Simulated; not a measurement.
**Al: what the functional changes**

Aim: hold the geometry of Al and change the functional (LDA, PBEsol, r²SCAN), with LAPW and PAW, to see how pressure and electronic structure move. Some runs scale the volume too.

Program: an electronic-structure code. Level of theory: DFT, scalar-relativistic, functionals as named in each step. These are calculated values, not measurements.

### 1 The structure to begin with

Symmetry: P6_3/mmc, No. 194, hexagonal system. Conventional cell: a = 2.872 Å, b = 2.872 Å, c = 4.659 Å, α = 90.00°, β = 90.00°, γ = 120.00°. Al (site symmetry -6m2) is surrounded by 12 Al at 2.86 to 2.87 Å.

Structure file:

```xyz
2
Lattice="2.8717 0.0000 0.0000 -1.4359 2.4870 0.0000 0.0000 0.0000 4.6586" Properties=species:S:1:pos:R:3 pbc="T T T"
Al    0.0000    1.6580    1.1647
Al    1.4359    0.8290    3.4940
```

Atoms are numbered in the order of the input: Al1, Al2.

### 2 LDA, LAPW

Input file input.yaml:

```yaml
crystal:
  lattice:
    - [2.8717451011, 0.0, 0.0]
    - [-1.4358725505, 2.4870042108, 0.0]
    - [0.0, 0.0, 4.6586341472]
  atoms:
    - { symbol: Al, position: [0.3333333333, 0.6666666667, 0.25] }
    - { symbol: Al, position: [0.6666666667, 0.3333333333, 0.75] }
kpoints:
  mp_grid: { grid: [18, 18, 10] }
  band_path:
    path:
      - [0.0, 0.0, 0.0]
      - [0.5, 0.0, 0.0]
      - [0.3333333333, 0.3333333333, 0.0]
      - [0.0, 0.0, 0.0]
      - [0.0, 0.0, 0.5]
      - [0.5, 0.0, 0.5]
      - [0.3333333333, 0.3333333333, 0.5]
      - [0.0, 0.0, 0.5]
      - [0.5, 0.0, 0.5]
    npoints: 5
scf:
  occupations: { method: fermi_dirac, width: 0.03 }
hamiltonian:
  xc: lda
  pseudopotentials: { kind: all_electron, lapw: { basis_error: 0.0005 } }
output:
  forces: true
  stress: true
  eigenvalues: true
```

On the command line:

```sh
> dft run input.yaml --threads 1 --pin off --max-ram 2048MiB --backend cpu --events-out ev --progress --plain --runs-dir out
```

The program printed, shortened:

```text
LAPW: plane waves up to 6.214 Å⁻¹, error target 5.0e-4 eV per atom; small_component_spin mean_spin; Al in spheres of 1.430 Å, 11 of its electrons in bands, Dirac shells []
[...]
Pseudopotentials: kind: all_electron
Pseudopotential: Al, LAPW, valence charge 11, Koelling and Harmon's equation, gaussian nucleus
Functional definition: SPW92
[...]
Crystal: 2 atoms, lattice volume = 33.272 Å³
Basis set: ecut = 147.1259369629103 eV, 135 PW (Γ), exchange–correlation at level 2
Bands: 15, of which v1, the nominal top of the filled ones, is band 11 counted from 1 (10 counted from 0)
Symmetry: 24 space group operations
Space group: P63/mmc (ITA 194), of the structure as read, at distance tolerance 3.2e-5 Å
k-points: 222 of 3240
[...]
SCF iter   1: F=—  HF=-13165.911369 eV  |F-HF|=—  |Δ(HF+E_count)|=         —  Δρ=1.02e-2  dr2=2.16e-2  ethr=9.68e-5  ⟨swp⟩=3.2  Hψ=24932  notcnv=0
[...]
SCF iter   5: F=-13165.850173 eV  HF=-13165.850172 eV  |F-HF|=1.55e-8  |Δ(HF+E_count)|=   2.29e-6  Δρ=1.20e-5  dr2=4.19e-8  ethr=4.92e-8  ⟨swp⟩=2.0  Hψ=9315  notcnv=0
[...]
NSCF: frozen V_eff on 41 k-points
SCF converged after 5 iterations
Free energy (F): -13165.850173 eV
[...]
E sigma→0 (E₀):  -13165.848537 eV
Entropy (-TS):   -0.003272 eV (-1.636 meV/atom)
Fermi energy:    9.528724 eV
[...]
--- Forces (eV/Å), atoms counted from 1 ---
  atom   1  Al    -0.00000000    -0.00000000     0.00000000
  atom   2  Al     0.00000000     0.00000000     0.00000000
[...]
--- Stress (GPa, compression-positive) ---
       -3.090385      -0.000000       0.000000
       -0.000000      -3.090385       0.000000
        0.000000       0.000000      -3.079612
  P = ⅓ Tr σ = -3.0868 GPa (-30.868 kbar)
--- Band table (eV; the first three rows and the last of 222) ---
  k-point 0: bands = ["-93.0889", "-93.0860", "-55.3016", "-55.2848", "-55.2848", "-55.2812", "-55.2812", "-55.2790", "-1.5249", "5.0492", "5.2110", "19.7874", "19.7874", "20.3229", "20.3229"]
[...]
```

It took 13 s on 1 thread of Intel Xeon Platinum 8488C (Sapphire Rapids), shared host.

Read from it: pressure -3.09 GPa; no gap.

### 3 LDA, PAW

input.yaml, as its differences from that of step 2:

```diff
@@ -26,3 +26,3 @@
   xc: lda
-  pseudopotentials: { kind: all_electron, lapw: { basis_error: 0.0005 } }
+  pseudopotentials: { kind: paw }
 output:
@@ -31 +31,2 @@
   eigenvalues: true
+  efg: { contact_densities: true }
```

On the command line:

```sh
> dft run input.yaml --threads 1 --pin off --max-ram 2048MiB --backend cpu --events-out ev --progress --plain --runs-dir out
```

The program printed, shortened:

```text
[...]
Pseudopotentials: kind: paw
Pseudopotential: Al, paw, valence charge 3, recommended cutoff 420 eV (normal)
[... 1 set-up line as earlier in the session ...]
[...]
Crystal: 2 atoms, lattice volume = 33.272 Å³
Basis set: ecut = 420 eV, 663 PW (Γ)
Bands: 7, of which v1, the nominal top of the filled ones, is band 3 counted from 1 (2 counted from 0)
[... 2 set-up lines as earlier in the session ...]
k-points: 222 of 3240
[...]
SCF iter   1: F=—  HF=-1025.672507 eV  |F-HF|=—  |Δ(HF+E_count)|=         —  Δρ=3.99e-3  dr2=5.83e-3  ethr=1.77e-3  ⟨swp⟩=5.7  Hψ=13387  notcnv=0
[...]
SCF iter   6: F=-1025.670246 eV  HF=-1025.670246 eV  |F-HF|=2.27e-13  |Δ(HF+E_count)|=  5.00e-12  Δρ=4.52e-8  dr2=2.69e-13  ethr=1.00e-12  ⟨swp⟩=1.7  Hψ=4621  notcnv=0
[...]
NSCF: frozen V_eff on 41 k-points
SCF converged after 6 iterations
[...]
Entropy (-TS):   -0.003273 eV (-1.636 meV/atom)
Fermi energy:    7.656728 eV
[...]
--- Forces (eV/Å), atoms counted from 1 ---
  atom   1  Al     0.00000000     0.00000000     0.00000000
  atom   2  Al    -0.00000000    -0.00000000     0.00000000
[...]
--- Stress (GPa, compression-positive) ---
       -3.107790      -0.000000       0.000000
       -0.000000      -3.107790       0.000000
        0.000000       0.000000      -3.108172
  P = ⅓ Tr σ = -3.1079 GPa (-31.079 kbar)
--- PAW observables at the nuclei: V_zz in 10²¹ V/m², potentials from the cell's mean, atoms counted from 1 ---
  atom   1  Al V_zz =    -0.103495   η = 0.0000   by run symmetry: allowed
            electrostatic potential = -1229.643694 V   contact ρ = 9988.223680 e/Å³
  atom   2  Al V_zz =    -0.103495   η = 0.0000   by run symmetry: allowed
            electrostatic potential = -1229.643694 V   contact ρ = 9988.223680 e/Å³
--- Band table (eV; the first three rows and the last of 222) ---
  k-point 0: bands = ["-3.3909", "3.1826", "3.3398", "17.9026", "17.9026", "18.3924", "18.3924"]
[...]
```

It took 5 s on 1 thread of Intel Xeon Platinum 8488C (Sapphire Rapids), shared host.

In short: pressure -3.11 GPa; no gap; Vzz Al1 -0.10 (η = 0.00) (10²¹ V/m²).

### 4 LDA, LAPW, volume × 0.96

Input file input.yaml:

```yaml
crystal:
  lattice:
    - [2.8329329771, 0.0, 0.0]
    - [-1.4164664885, 2.4533919254, 0.0]
    - [0.0, 0.0, 4.5956719135]
  atoms:
    - { symbol: Al, position: [0.3333333333, 0.6666666667, 0.25] }
    - { symbol: Al, position: [0.6666666667, 0.3333333333, 0.75] }
kpoints:
  mp_grid: { grid: [18, 18, 10] }
scf:
  occupations: { method: fermi_dirac, width: 0.03 }
hamiltonian:
  xc: lda
  pseudopotentials: { kind: all_electron, lapw: { basis_error: 0.0005 } }
output:
  forces: true
  stress: true
  eigenvalues: true
```

On the command line:

```sh
> dft run input.yaml --threads 1 --pin off --max-ram 2048MiB --backend cpu --events-out ev --progress --plain --runs-dir out
```

The program printed, shortened:

```text
LAPW: plane waves up to 6.348 Å⁻¹, error target 5.0e-4 eV per atom; small_component_spin mean_spin; Al in spheres of 1.410 Å, 11 of its electrons in bands, Dirac shells []
[...]
[... 3 set-up lines as earlier in the session ...]
[...]
Crystal: 2 atoms, lattice volume = 31.941 Å³
Basis set: ecut = 153.52526422890492 eV, 135 PW (Γ), exchange–correlation at level 2
Bands: 15, of which v1, the nominal top of the filled ones, is band 11 counted from 1 (10 counted from 0)
[... 2 set-up lines as earlier in the session ...]
k-points: 222 of 3240
[...]
SCF iter   1: F=—  HF=-13165.926605 eV  |F-HF|=—  |Δ(HF+E_count)|=         —  Δρ=1.07e-2  dr2=2.27e-2  ethr=1.02e-4  ⟨swp⟩=3.2  Hψ=24996  notcnv=0
[...]
SCF iter   5: F=-13165.864167 eV  HF=-13165.864167 eV  |F-HF|=1.75e-8  |Δ(HF+E_count)|=   2.12e-6  Δρ=1.32e-5  dr2=4.78e-8  ethr=4.94e-8  ⟨swp⟩=2.0  Hψ=9200  notcnv=0
[...]
SCF converged after 5 iterations
Free energy (F): -13165.864167 eV
[...]
E sigma→0 (E₀):  -13165.862623 eV
Entropy (-TS):   -0.003089 eV (-1.545 meV/atom)
Fermi energy:    10.034552 eV
[...]
--- Forces (eV/Å), atoms counted from 1 ---
  atom   1  Al    -0.00000000    -0.00000000     0.00000000
  atom   2  Al     0.00000000     0.00000000     0.00000000
[...]
--- Stress (GPa, compression-positive) ---
       -0.167990       0.000000       0.000000
        0.000000      -0.167990       0.000000
        0.000000       0.000000      -0.148717
  P = ⅓ Tr σ = -0.1616 GPa (-1.616 kbar)
--- Band table (eV; the first three rows and the last of 222) ---
  k-point 0: bands = ["-92.5339", "-92.5303", "-54.7478", "-54.7272", "-54.7272", "-54.7229", "-54.7229", "-54.7208", "-1.3063", "5.3887", "5.6587", "20.6286", "20.6286", "21.0524", "21.0524"]
[...]
```

Wall time 11 s (1 thread of Intel Xeon Platinum 8488C (Sapphire Rapids), shared host).

This run gives: pressure -0.16 GPa; no gap.

### 5 LDA, PAW, volume × 0.96

input.yaml, as its differences from that of step 4:

```diff
@@ -14,3 +14,3 @@
   xc: lda
-  pseudopotentials: { kind: all_electron, lapw: { basis_error: 0.0005 } }
+  pseudopotentials: { kind: paw }
 output:
@@ -19 +19,2 @@
   eigenvalues: true
+  efg: { contact_densities: true }
```

On the command line:

```sh
> dft run input.yaml --threads 1 --pin off --max-ram 2048MiB --backend cpu --events-out ev --progress --plain --runs-dir out
```

The program printed, shortened:

```text
[...]
[... 3 set-up lines as earlier in the session ...]
[...]
Crystal: 2 atoms, lattice volume = 31.941 Å³
Basis set: ecut = 420 eV, 615 PW (Γ)
Bands: 7, of which v1, the nominal top of the filled ones, is band 3 counted from 1 (2 counted from 0)
[... 2 set-up lines as earlier in the session ...]
k-points: 222 of 3240
[...]
SCF iter   1: F=—  HF=-1025.686798 eV  |F-HF|=—  |Δ(HF+E_count)|=         —  Δρ=4.19e-3  dr2=6.12e-3  ethr=1.77e-3  ⟨swp⟩=5.5  Hψ=13339  notcnv=0
[...]
SCF iter   6: F=-1025.684357 eV  HF=-1025.684357 eV  |F-HF|=0.00e0  |Δ(HF+E_count)|=  3.64e-12  Δρ=4.66e-8  dr2=2.85e-13  ethr=1.00e-12  ⟨swp⟩=1.7  Hψ=4676  notcnv=0
[...]
Entropy (-TS):   -0.003086 eV (-1.543 meV/atom)
Fermi energy:    8.086796 eV
[...]
--- Forces (eV/Å), atoms counted from 1 ---
  atom   1  Al     0.00000000    -0.00000000     0.00000000
  atom   2  Al     0.00000000     0.00000000     0.00000000
[...]
--- Stress (GPa, compression-positive) ---
       -0.180754       0.000000       0.000000
       -0.000000      -0.180754       0.000000
        0.000000       0.000000      -0.165936
  P = ⅓ Tr σ = -0.1758 GPa (-1.758 kbar)
--- PAW observables at the nuclei: V_zz in 10²¹ V/m², potentials from the cell's mean, atoms counted from 1 ---
  atom   1  Al V_zz =    -0.094949   η = 0.0000   by run symmetry: allowed
            electrostatic potential = -1230.265422 V   contact ρ = 9987.840967 e/Å³
  atom   2  Al V_zz =    -0.094949   η = 0.0000   by run symmetry: allowed
            electrostatic potential = -1230.265422 V   contact ρ = 9987.840967 e/Å³
--- Band table (eV; the first three rows and the last of 222) ---
  k-point 0: bands = ["-3.2474", "3.4473", "3.7122", "18.6665", "18.6665", "19.0415", "19.0415"]
[...]
```

Run time: 3.4 s. Hardware: 1 thread of Intel Xeon Platinum 8488C (Sapphire Rapids), shared host.

This run gives: pressure -0.18 GPa; no gap; Vzz Al1 -0.09 (η = 0.00) (10²¹ V/m²).

### 6 PBEsol, LAPW

Input file input.yaml:

```yaml
crystal:
  lattice:
    - [2.8717451011, 0.0, 0.0]
    - [-1.4358725505, 2.4870042108, 0.0]
    - [0.0, 0.0, 4.6586341472]
  atoms:
    - { symbol: Al, position: [0.3333333333, 0.6666666667, 0.25] }
    - { symbol: Al, position: [0.6666666667, 0.3333333333, 0.75] }
kpoints:
  mp_grid: { grid: [18, 18, 10] }
  band_path:
    path:
      - [0.0, 0.0, 0.0]
      - [0.5, 0.0, 0.0]
      - [0.3333333333, 0.3333333333, 0.0]
      - [0.0, 0.0, 0.0]
      - [0.0, 0.0, 0.5]
      - [0.5, 0.0, 0.5]
      - [0.3333333333, 0.3333333333, 0.5]
      - [0.0, 0.0, 0.5]
      - [0.5, 0.0, 0.5]
    npoints: 5
scf:
  occupations: { method: fermi_dirac, width: 0.03 }
hamiltonian:
  xc: pbesol
  pseudopotentials: { kind: all_electron, lapw: { basis_error: 0.0005 } }
output:
  forces: true
  stress: true
  eigenvalues: true
```

On the command line:

```sh
> dft run input.yaml --threads 1 --pin off --max-ram 2048MiB --backend cpu --events-out ev --progress --plain --runs-dir out
```

The program printed, shortened:

```text
LAPW: plane waves up to 6.203 Å⁻¹, error target 5.0e-4 eV per atom; small_component_spin mean_spin; Al in spheres of 1.430 Å, 11 of its electrons in bands, Dirac shells []
[...]
[... 2 set-up lines as earlier in the session ...]
Functional definition: PBEsol
[...]
Crystal: 2 atoms, lattice volume = 33.272 Å³
Basis set: ecut = 146.5805624340945 eV, 135 PW (Γ), exchange–correlation at level 2
Bands: 15, of which v1, the nominal top of the filled ones, is band 11 counted from 1 (10 counted from 0)
[... 2 set-up lines as earlier in the session ...]
k-points: 222 of 3240
[...]
SCF iter   1: F=—  HF=-13189.142305 eV  |F-HF|=—  |Δ(HF+E_count)|=         —  Δρ=1.04e-2  dr2=2.27e-2  ethr=1.02e-4  ⟨swp⟩=3.2  Hψ=24928  notcnv=0
[...]
SCF iter   5: F=-13189.084992 eV  HF=-13189.084992 eV  |F-HF|=6.29e-9  |Δ(HF+E_count)|=   1.37e-6  Δρ=1.00e-5  dr2=3.01e-8  ethr=4.66e-8  ⟨swp⟩=2.0  Hψ=9242  notcnv=0
[...]
NSCF: frozen V_eff on 41 k-points
SCF converged after 5 iterations
Free energy (F): -13189.084992 eV
[...]
E sigma→0 (E₀):  -13189.083384 eV
Entropy (-TS):   -0.003217 eV (-1.608 meV/atom)
Fermi energy:    9.673170 eV
[...]
--- Forces (eV/Å), atoms counted from 1 ---
  atom   1  Al    -0.00000000    -0.00000000     0.00000000
  atom   2  Al     0.00000000     0.00000000     0.00000000
[...]
--- Stress (GPa, compression-positive) ---
       -1.471000       0.000000       0.000000
        0.000000      -1.471000       0.000000
        0.000000       0.000000      -1.469052
  P = ⅓ Tr σ = -1.4704 GPa (-14.704 kbar)
--- Band table (eV; the first three rows and the last of 222) ---
  k-point 0: bands = ["-93.3979", "-93.3951", "-55.0884", "-55.0717", "-55.0717", "-55.0682", "-55.0682", "-55.0660", "-1.4098", "5.1441", "5.3761", "20.0356", "20.0356", "20.4987", "20.4987"]
[...]
```

It took 11 s on 1 thread of Intel Xeon Platinum 8488C (Sapphire Rapids), shared host.

Read from it: pressure -1.47 GPa; no gap.

### 7 PBEsol, PAW

input.yaml, as its differences from that of step 6:

```diff
@@ -26,3 +26,3 @@
   xc: pbesol
-  pseudopotentials: { kind: all_electron, lapw: { basis_error: 0.0005 } }
+  pseudopotentials: { kind: paw }
 output:
@@ -31 +31,6 @@
   eigenvalues: true
+  efg: { contact_densities: true }
+  write_density: true
+  write_potential: true
+  elf: true
+  volumetric_format: npy
```

On the command line:

```sh
> dft run input.yaml --threads 1 --pin off --max-ram 2048MiB --backend cpu --events-out ev --progress --plain --runs-dir out
```

The program printed, shortened:

```text
[...]
[... 3 set-up lines as earlier in the session ...]
[...]
Crystal: 2 atoms, lattice volume = 33.272 Å³
Basis set: ecut = 420 eV, 663 PW (Γ), exchange–correlation on 40×40×64 points (8 copies of the dense FFT grid, shifted against one another)
Bands: 7, of which v1, the nominal top of the filled ones, is band 3 counted from 1 (2 counted from 0)
[... 2 set-up lines as earlier in the session ...]
k-points: 222 of 3240
[...]
SCF iter   1: F=—  HF=-1049.024950 eV  |F-HF|=—  |Δ(HF+E_count)|=         —  Δρ=2.01e-3  dr2=1.60e-3  ethr=1.77e-3  ⟨swp⟩=5.6  Hψ=13249  notcnv=0
[...]
Entropy (-TS):   -0.003216 eV (-1.608 meV/atom)
Fermi energy:    7.805670 eV
[...]
--- Forces (eV/Å), atoms counted from 1 ---
  atom   1  Al     0.00000000     0.00000000     0.00000000
  atom   2  Al     0.00000000     0.00000000     0.00000000
[...]
--- Stress (GPa, compression-positive) ---
       -1.479844      -0.000000       0.000000
       -0.000000      -1.479844       0.000000
        0.000000       0.000000      -1.483973
  P = ⅓ Tr σ = -1.4812 GPa (-14.812 kbar)
--- PAW observables at the nuclei: V_zz in 10²¹ V/m², potentials from the cell's mean, atoms counted from 1 ---
  atom   1  Al V_zz =    -0.093174   η = 0.0000   by run symmetry: allowed
            electrostatic potential = -1229.341282 V   contact ρ = 10046.026008 e/Å³
  atom   2  Al V_zz =    -0.093174   η = 0.0000   by run symmetry: allowed
            electrostatic potential = -1229.341282 V   contact ρ = 10046.026008 e/Å³
--- Band table (eV; the first three rows and the last of 222) ---
  k-point 0: bands = ["-3.2696", "3.2823", "3.5098", "18.1542", "18.1542", "18.5828", "18.5828"]
[...]
```

Run time: 3.8 s. Hardware: 1 thread of Intel Xeon Platinum 8488C (Sapphire Rapids), shared host.

Read from it: pressure -1.48 GPa; no gap; Vzz Al1 -0.09 (η = 0.00) (10²¹ V/m²).

### 8 r²SCAN, LAPW

input.yaml, as its differences from that of step 7:

```diff
@@ -25,4 +25,4 @@
 hamiltonian:
-  xc: pbesol
-  pseudopotentials: { kind: paw }
+  xc: r2scan
+  pseudopotentials: { kind: all_electron, lapw: { basis_error: 0.0005 } }
 output:
@@ -31,6 +31 @@
   eigenvalues: true
-  efg: { contact_densities: true }
-  write_density: true
-  write_potential: true
-  elf: true
-  volumetric_format: npy
```

On the command line:

```sh
> dft run input.yaml --threads 1 --pin off --max-ram 2048MiB --backend cpu --events-out ev --progress --plain --runs-dir out
```

The program printed, shortened:

```text
LAPW: plane waves up to 6.199 Å⁻¹, error target 5.0e-4 eV per atom; small_component_spin mean_spin; Al in spheres of 1.430 Å, 11 of its electrons in bands, Dirac shells []
[...]
[... 2 set-up lines as earlier in the session ...]
Functional definition: r2SCAN
[...]
Crystal: 2 atoms, lattice volume = 33.272 Å³
Basis set: ecut = 146.39730761382395 eV, 135 PW (Γ), exchange–correlation at level 3
Bands: 15, of which v1, the nominal top of the filled ones, is band 11 counted from 1 (10 counted from 0)
[... 2 set-up lines as earlier in the session ...]
k-points: 222 of 3240
[...]
SCF iter   1: F=—  HF=-13220.910654 eV  |F-HF|=—  |Δ(HF+E_count)|=         —  Δρ=1.16e-2  dr2=2.79e-2  dr2_τ=1.47e-3  ethr=1.25e-4  ⟨swp⟩=3.2  Hψ=24837  notcnv=0
[...]
SCF iter   6: F=-13221.008875 eV  HF=-13221.008875 eV  |F-HF|=2.64e-8  |Δ(HF+E_count)|=   6.54e-7  Δρ=1.94e-6  dr2=7.60e-10  dr2_τ=2.17e-10  ethr=3.21e-10  ⟨swp⟩=2.6  Hψ=9334  notcnv=0
[...]
NSCF: frozen V_eff on 41 k-points
SCF converged after 6 iterations
Free energy (F): -13221.008875 eV
[...]
E sigma→0 (E₀):  -13221.007444 eV
Entropy (-TS):   -0.002861 eV (-1.431 meV/atom)
Fermi energy:    9.758161 eV
[...]
--- Forces (eV/Å), atoms counted from 1 ---
  atom   1  Al     0.00000000    -0.00000000     0.00000000
  atom   2  Al     0.00000000     0.00000000     0.00000000
[...]
--- Stress (GPa, compression-positive) ---
       -2.997045      -0.000000       0.000000
        0.000000      -2.997045       0.000000
        0.000000       0.000000      -3.041344
  P = ⅓ Tr σ = -3.0118 GPa (-30.118 kbar)
--- Band table (eV; the first three rows and the last of 222) ---
  k-point 0: bands = ["-97.3675", "-97.3646", "-57.0667", "-57.0488", "-57.0488", "-57.0450", "-57.0450", "-57.0428", "-2.0587", "4.8039", "5.3018", "20.9216", "20.9216", "21.3021", "21.3021"]
[...]
```

It took 20 s on 1 thread of Intel Xeon Platinum 8488C (Sapphire Rapids), shared host.

This run gives: pressure -3.01 GPa; no gap.

### 9 r²SCAN, PAW

input.yaml, as its differences from that of step 8:

```diff
@@ -26,3 +26,3 @@
   xc: r2scan
-  pseudopotentials: { kind: all_electron, lapw: { basis_error: 0.0005 } }
+  pseudopotentials: { kind: paw }
 output:
@@ -31 +31,2 @@
   eigenvalues: true
+  efg: { contact_densities: true }
```

On the command line:

```sh
> dft run input.yaml --threads 1 --pin off --max-ram 2048MiB --backend cpu --events-out ev --progress --plain --runs-dir out
```

The program printed, shortened:

```text
[...]
[... 1 set-up line as earlier in the session ...]
Pseudopotential: Al, paw, valence charge 3, recommended cutoff 500 eV (meta_gga)
[... 1 set-up line as earlier in the session ...]
[...]
Crystal: 2 atoms, lattice volume = 33.272 Å³
Basis set: ecut = 500 eV, 845 PW (Γ), exchange–correlation on 96×96×144 points (64 copies of the dense FFT grid, shifted against one another)
Bands: 7, of which v1, the nominal top of the filled ones, is band 3 counted from 1 (2 counted from 0)
[... 2 set-up lines as earlier in the session ...]
k-points: 222 of 3240
[...]
SCF iter   1: F=—  HF=-1080.715756 eV  |F-HF|=—  |Δ(HF+E_count)|=         —  Δρ=3.90e-3  dr2=5.62e-3  dr2_τ=7.93e-3  ethr=1.77e-3  ⟨swp⟩=5.7  Hψ=13144  notcnv=0
[...]
Entropy (-TS):   -0.002864 eV (-1.432 meV/atom)
Fermi energy:    7.899522 eV
[...]
--- Forces (eV/Å), atoms counted from 1 ---
  atom   1  Al     0.00000000     0.00000000     0.00000000
  atom   2  Al    -0.00000000    -0.00000000     0.00000000
[...]
--- Stress (GPa, compression-positive) ---
       -3.119437      -0.000000       0.000000
       -0.000000      -3.119437       0.000000
        0.000000       0.000000      -3.170850
  P = ⅓ Tr σ = -3.1366 GPa (-31.366 kbar)
--- PAW observables at the nuclei: V_zz in 10²¹ V/m², potentials from the cell's mean, atoms counted from 1 ---
  atom   1  Al V_zz =    -0.084431   η = 0.0000   by run symmetry: allowed
            electrostatic potential = -1228.752618 V   contact ρ = 10068.528306 e/Å³
  atom   2  Al V_zz =    -0.084431   η = 0.0000   by run symmetry: allowed
            electrostatic potential = -1228.752618 V   contact ρ = 10068.528306 e/Å³
--- Band table (eV; the first three rows and the last of 222) ---
  k-point 0: bands = ["-3.9010", "2.9535", "3.4476", "19.0398", "19.0398", "19.3857", "19.3857"]
[...]
```

Run time: 9 s. Hardware: 1 thread of Intel Xeon Platinum 8488C (Sapphire Rapids), shared host.

Read from it: pressure -3.14 GPa; no gap; Vzz Al1 -0.08 (η = 0.00) (10²¹ V/m²).

### 10 Comparison

| run | pressure (GPa) | Vzz Al1 (10²¹ V/m²) | SCF cycles, all passes |
| --- | --- | --- | --- |
| LDA, LAPW | -3.09 | – | 5 |
| LDA, PAW | -3.11 | -0.10 | 6 |
| LDA, LAPW, volume × 0.96 | -0.16 | – | 5 |
| LDA, PAW, volume × 0.96 | -0.18 | -0.09 | 6 |
| PBEsol, LAPW | -1.47 | – | 5 |
| PBEsol, PAW | -1.48 | -0.09 | 6 |
| r²SCAN, LAPW | -3.01 | – | 6 |
| r²SCAN, PAW | -3.14 | -0.08 | 6 |

### 11 Outcome

```
                          quantity      value
              pressure, LDA (LAPW)  -3.09 GPa
           pressure, r²SCAN (LAPW)  -3.01 GPa
           pressure, PBEsol (LAPW)  -1.47 GPa
pressure, LDA, LAPW, volume × 0.96  -0.16 GPa
```

**Reading.** LAPW pressures run LDA (-3.1 GPa) < r²SCAN (-3.0 GPa) < PBEsol (-1.5 GPa); a lower pressure means a smaller equilibrium volume. A straight line through the two LDA volumes puts zero pressure near 15.93 Å³/atom. Over the pairs set side by side here (LDA, LDA, PBEsol, r²SCAN), PAW stays within 0.12 GPa of LAPW.
